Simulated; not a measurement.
# Relaxing tantalum (A15)

Theory: DFT, PBEsol, plane waves (420 eV) with PAW, scalar-relativistic. (PAW data from PBE, frozen cores regenerated.)

k-point mesh 5×5×5, Fermi-Dirac smearing 0.1 eV, no spin polarisation. Cell and atoms relax.

Starting structure:

```cif
data_structure
_symmetry_space_group_name_H-M 'P 1'
_symmetry_Int_Tables_number 1
_cell_length_a 5.2476
_cell_length_b 5.2476
_cell_length_c 5.2476
_cell_angle_alpha 90.000
_cell_angle_beta 90.000
_cell_angle_gamma 90.000
_cell_volume 144.51
loop_
_atom_site_label
_atom_site_type_symbol
_atom_site_fract_x
_atom_site_fract_y
_atom_site_fract_z
_atom_site_occupancy
Ta1 Ta 0.00000 0.00000 0.00000 1
Ta2 Ta 0.50000 0.50000 0.50000 1
Ta3 Ta 0.25000 0.00000 0.50000 1
Ta4 Ta 0.75000 0.00000 0.50000 1
Ta5 Ta 0.50000 0.25000 0.00000 1
Ta6 Ta 0.50000 0.75000 0.00000 1
Ta7 Ta 0.00000 0.50000 0.25000 1
Ta8 Ta 0.00000 0.50000 0.75000 1
```

Task: What cell does the relaxation end in?

Result: Pm-3n with a = 5.252 Å; 18.10 Å³ per atom against 18.06 at the start (0.2 %).

Task: How much energy does the relaxation gain?

Result: 0.1 meV per atom.

Path of the relaxation (the plane waves are chosen anew near the end, which can shift the energy a little):

```
step  E − E(final) (meV/atom)  V (Å³/atom)  P (GPa)  max force (eV/Å)
   0                     0.06       18.063     0.46             0.000
   1                     0.02       18.103     0.00             0.000
   2                     0.00       18.103     0.00             0.000
```

Timing: the PBEsol relaxation behind this (8 atoms in its input) took 4.7 s on 4 threads of Arm Neoverse V2, with a peak memory of 0.54 GiB. Command: `dft run input.yaml --threads 4 --pin off --max-ram 8192MiB --backend cpu --events-out ev --progress --plain --runs-dir out`. The host was shared, and the program was a development build.
